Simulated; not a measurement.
**Polymorphs of Sn2GeO2**

Theory: DFT PBE, scalar-relativistic, plane waves, PAW. Settings: cutoff 420 eV, Γ-centred meshes spaced at most about 0.3 Å⁻¹, and about 0.25 Å⁻¹ or finer for metals (2π included), Gaussian smearing. No spin polarisation.

Formation energies are uncorrected and refer to the elements' standard structures at the same level (O₂ as a molecule). The references include grey tin.

All energies are static (0 K, no zero-point motion). Only the structures computed here compete, so a lower one can exist. The k mesh leaves some 4 meV/atom of noise in the energy of each metallic cell. Weakly bound directions are ill-defined at this level, which has no dispersion term (P-3m1 at 19.2 Å³/atom), and this can change margins and order among such cells. The zero gap of I4/mmm, P-3m1 at 19.2 Å³/atom, C2, P-3m1 at 17.5 Å³/atom may come from the functional, which often closes small gaps.

Invented guesses were relaxed alike, and ends that match in structure were merged. ΔE counts from the first row. Coordination counts O atoms around Ge and Sn (those within 1.25 times the shortest such distance or 1.15 times the sum of covalent radii; a plus sign parts nearer from farther groups; the shortest distance is added where it is long for a bond; a slash parts the counts of unlike sites). The ends were matched against large subsets of the Crystallography Open Database and the Materials Project, so a missing match doesn't prove that a structure is unreported.

| # | reached from | type and space group | atoms | Å³/atom | coordination | ΔE (meV/atom) | gap on mesh (eV) | in databases |
| --- | --- | --- | --- | --- | --- | --- | --- | --- |
| 1 | LaNi2As2 type (I4/mmm) | I4/mmm (No. 139) | 5 | 17.6 | Sn 4, Ge 8 from 3.7 Å | 0 | 0.00 | no match |
| 2 | random cell | P4mm (No. 99) | 5 | 18.8 | Sn 4/4 from 2.4 Å, Ge 4+4 from 3.3 Å | 2 | 0.00 | no match |
| 3 | a cell proposed by chemical analogy | P-3m1 (No. 164) | 5 | 19.2 | Sn 3 from 3.9 Å, Ge 6 | 5 | 0.00 | no match |
| 4 | random cell | C2 (No. 5) | 5 | 23.2 | Sn 2, Ge 2 | 55 | 0.00 | no match |
| 5 | Ce2SeO2 type (P-3m1) | P-3m1 (No. 164) | 5 | 17.5 | Sn 4, Ge 6 from 3.5 Å | 85 | 0.00 | no match |

The first two are tied within the noise. The first: Space group I4/mmm (No. 139), tetragonal, a = 3.693 Å, c = 12.879 Å. Around Sn lie 4 O at 2.22 Å and 4 Ge at 3.28 Å; Ge is surrounded by 8 Sn at 3.28 Å, 4 Ge at 3.69 Å and 8 O at 3.71 Å; around O lie 4 Sn at 2.22 Å, 4 O at 2.61 Å, 4 O at 3.69 Å and 4 Ge at 3.71 Å. Its energy over the elements is −0.72 eV/atom. A negative formation energy is needed for stability but isn't enough: competing phases decide. An observed structure of this formula, if there is one, may be missing.

```
Sn Ge O
1.0
    -1.84642    1.84642    6.43942
     1.84642   -1.84642    6.43942
     1.84642    1.84642   -6.43942
Sn Ge O
2 1 2
Cartesian
  0.0000 0.0000 8.4262
  0.0000 0.0000 4.4527
  0.0000 0.0000 0.0000
  1.8464 0.0000 3.2197
  0.0000 1.8464 3.2197
```

The second: Space group P4mm (No. 99), tetragonal, a = 3.843 Å, c = 6.357 Å. Sn on its first site has 4 O at 2.14 Å and 1 Ge at 2.72 Å; Sn on its second site has 4 O at 2.43 Å and 4 Ge at 2.98 Å; Ge has 1 Sn at 2.72 Å and 4 Sn at 2.98 Å; O has 2 Sn at 2.14 Å, 2 Sn at 2.43 Å and 4 O at 2.72 Å. The shortest distance is 2.22 Å (Sn–O) in the first and 2.14 Å (Sn–O) in the second. Cells relaxed within their symmetry can be saddle points.

```
CELL_PARAMETERS angstrom
3.84297 0.00000 0.00000
0.00000 3.84297 0.00000
0.00000 0.00000 6.35718
ATOMIC_POSITIONS crystal
Sn 0.50000 0.50000 0.80257
Sn 0.00000 0.00000 0.42116
Ge 0.50000 0.50000 0.23028
O 0.50000 0.00000 0.65459
O 0.00000 0.50000 0.65459
```
